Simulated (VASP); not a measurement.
# CdS: self-consistent run

CdS, Imm2 (no. 44), 2 atoms in the cell. PBE; PAW potentials Cd, S (PBE set).

The cell is changed on purpose: last atom moved by 0.05 Å along z, cell strained by +1.5% along z.

What the run is for: forces.

## Input

INCAR:
```
SYSTEM = CdS
ADDGRID = .False.
ALGO = Normal
EDIFF = 1E-8
EFERMI = MIDGAP
ENCUT = 720
GGA = PE
GGA_COMPAT = .False.
ISIF = 2
ISMEAR = 0
LASPH = .True.
LCHARG = .False.
LREAL = .False.
LWAVE = .False.
NBANDS = 29
NELM = 120
PREC = Accurate
SIGMA = 0.03
```

KPOINTS:
```
Automatic mesh
0
Gamma
  13 13 13
  0 0 0
```

POSCAR:
```
CdS
1.0
    0.0000000000      2.9165000000      2.9602475000
    2.9165000000      0.0000000000      2.9602475000
    2.9165000000      2.9165000000      0.0000000000
Cd S
1 1
Direct
    0.0000000000      0.0000000000      0.0000000000
    0.7585719200      0.7585719200      0.7414280800
```

Commands:
```
cat potpaw_PBE.64/Cd/POTCAR potpaw_PBE.64/S/POTCAR > POTCAR
mpirun -np 1 vasp_std > vasp.out
```

## Result

- Pressure (GPa): 2.30
- Gap on the mesh (eV): 1.093
- Fermi level (eV): 1.760

Levels at the zone centre (eV from the valence top there):

| 1 | 2 | 3 |
|---|---|---|
| -0.030 | 0.000 | 1.093 |

The largest force is 0.256 eV/A.

VASP 6.6.1 took 566 s on 1 core (Intel Xeon Platinum 8488C (Sapphire Rapids)), a shared host.
